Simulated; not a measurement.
Input

```yaml
crystal:
  lattice:
    - [2.2846319811, 0.0, 0.0]
    - [0.0, 2.2846319811, 0.0]
    - [0.0, 0.0, 2.2846319811]
  atoms:
    - { symbol: Mn, position: [0.0, 0.0, 0.0] }
hamiltonian:
  xc: pbe
  pseudopotentials:
    kind: paw
    paw:
      Mn: "pseudopotentials/Mn.paw"
basis:
  ecutwfc: 420
  fft_grid_basis: typed
kpoints:
  mp_grid: { grid: [7, 7, 7], shift: [0, 0, 0] }
magnetization:
  spin_polarized: false
scf:
  occupations: { method: fermi_dirac, width: 0.1 }
output:
  write_density: true
  write_potential: true
  elf: true
  volumetric_format: npy
```

Terminal output

```
Engine: dft, x86_64-unknown-linux-gnu
Pseudopotentials: kind: paw
Pseudopotential: Mn, paw, valence charge 15, recommended cutoff 420 eV (normal) 
Functional definition: PBE
  parameter kappa = 0.804
  parameter beta = 0.06672455060314922
  exchange = pbe_x(kappa = kappa, mu = beta*pi^2/3)
  correlation = pbe_c(beta = beta)
Crystal: 1 atoms, lattice volume = 11.925 Å³
Basis set: ecut = 420 eV, 251 PW (Γ)
Bands: 12, of which v1, the nominal top of the filled ones, is band 8 counted from 1 (7 counted from 0)
Symmetry: 48 space group operations
Space group: Pm-3m (ITA 221), of the structure as read, at distance tolerance 2.3e-5 Å
k-points: 20 of 343
Non-local potential: Mn, projectors of the file, l = 0: 3, l = 1: 2, l = 2: 3, l = 3: 1
PAW form: soft (Blöchl's): semilocal exchange-correlation on the pseudo side does not see the compensation charge
PAW one-centre angular grid: Mn, 590 points (default); XC on 64 Gauss nodes
Initial density: superposition of atomic densities (neutral atoms: chi_scale 0, normalization atom), corrected by the library's trained network
Initial wavefunctions: pseudopotential atomic-orbital guess
Functional: x = pbe(κ = 0.804, μ = 0.2195149727645171), c = pbe(β = 0.06672455060314922)
SCF iter   1: F=—  HF=-3897.888648 eV  |F-HF|=—  |Δ(HF+E_count)|=         —  Δρ=6.03e-3  dr2=1.21e-3  ethr=1.77e-3  ⟨swp⟩=3.9  Hψ=1137  notcnv=0
SCF iter   2: F=—  HF=-3897.888617 eV  |F-HF|=—  |Δ(HF+E_count)|=   3.09e-5  Δρ=3.20e-3  dr2=3.51e-4  ethr=8.08e-6  ⟨swp⟩=1.2  Hψ=404  notcnv=0
SCF iter   3: F=—  HF=-3897.888652 eV  |F-HF|=—  |Δ(HF+E_count)|=   3.43e-5  Δρ=2.20e-4  dr2=3.04e-6  ethr=2.34e-6  ⟨swp⟩=1.9  Hψ=296  notcnv=0
SCF iter   4: F=—  HF=-3897.888647 eV  |F-HF|=—  |Δ(HF+E_count)|=   4.33e-6  Δρ=7.37e-5  dr2=3.36e-7  ethr=2.02e-8  ⟨swp⟩=2.2  Hψ=366  notcnv=0
iter 5 did not close the SCF: its close was put off for the readings that it lacked (scf_convergence_deferred on its scf_iter line)
SCF iter   5: F=-3897.888647 eV  HF=-3897.888647 eV  |F-HF|=1.36e-9  |Δ(HF+E_count)|=   8.07e-9  Δρ=5.57e-6  dr2=1.48e-9  ethr=2.24e-9  ⟨swp⟩=2.4  Hψ=335  notcnv=0
SCF iter   6: F=-3897.888647 eV  HF=-3897.888647 eV  |F-HF|=4.00e-11  |Δ(HF+E_count)|=   1.27e-9  Δρ=9.24e-7  dr2=4.60e-11  ethr=9.87e-12  ⟨swp⟩=1.2  Hψ=726  notcnv=0
SCF 1 converged in 6 iterations: F = -3897.888647 eV  dr2 = 4.60e-11
SCF converged after 6 iterations
Free energy (F): -3897.888647 eV
Harris-Foulkes:  -3897.888647 eV  (|F-HF|=4.00e-11)
Internal energy: -3897.826397 eV  (E = F + TS)
E sigma→0 (E₀):  -3897.857522 eV
Entropy (-TS):   -0.062250 eV (-62.250 meV/atom)
Fermi energy:    18.272926 eV
--- Per-component energies (eV) ---
  E_band       = -189.525640
  E_kinetic    = 309.356793
  E_local      = -1748.722674  (includes V_loc(G=0)·N_el)
  E_nonlocal   = 239.944601
  E_hartree    = 727.242408
  E_xc         = -114.903753
  E_vxc        = -147.200843  (∫ρ·V_xc dr)
  E_paw        = -1298.906061  (= ΣΔE_a)
  E_vpaw       = -297.388455  (= ΣTr[D̂ρ^β])
  E_aug_tail   = -0.000010  (compensation charges beyond the density's cutoff)
  E_ewald      = -2011.837702
  E_smearing   = -0.062250  (= −TS)
  E_closure    = -0.000000  (closes the sum)
  Σ components = -3897.888647   (vs F -3897.888647, Δ=0.00e0)
--- Band table (eV; the first three rows and the last of 20) ---
  k-point 0: bands = ["-61.1672", "-29.4235", "-29.4235", "-29.4235", "10.2539", "14.5910", "14.5910", "19.9255", "19.9255", "19.9255", "38.4765", "38.4765"]
  k-point 1: bands = ["-61.1421", "-29.5922", "-29.4091", "-29.4091", "10.9026", "14.7194", "15.0245", "19.5440", "19.5440", "19.9560", "34.1038", "39.4186"]
  k-point 2: bands = ["-61.0854", "-29.9633", "-29.3766", "-29.3766", "12.5629", "15.0192", "16.0973", "18.7592", "18.7592", "20.0248", "28.8869", "41.6535"]
  k-point 19: bands = ["-60.8003", "-30.0373", "-30.0315", "-30.0315", "14.8335", "15.1454", "15.1454", "20.7296", "20.7296", "28.9129", "31.1999", "32.2076"]
```

Launched by

```sh
dft run input.yaml --threads 4 --pin off --max-ram 8192MiB --backend cpu --events-out ev --progress --plain --runs-dir out
```

On 4 threads of Intel(R) Xeon(R) Platinum 8488C (Sapphire Rapids) (shared host) this took about 0.21 s of wall time and 0.4 s of CPU time, with 0.3 GiB at the peak.
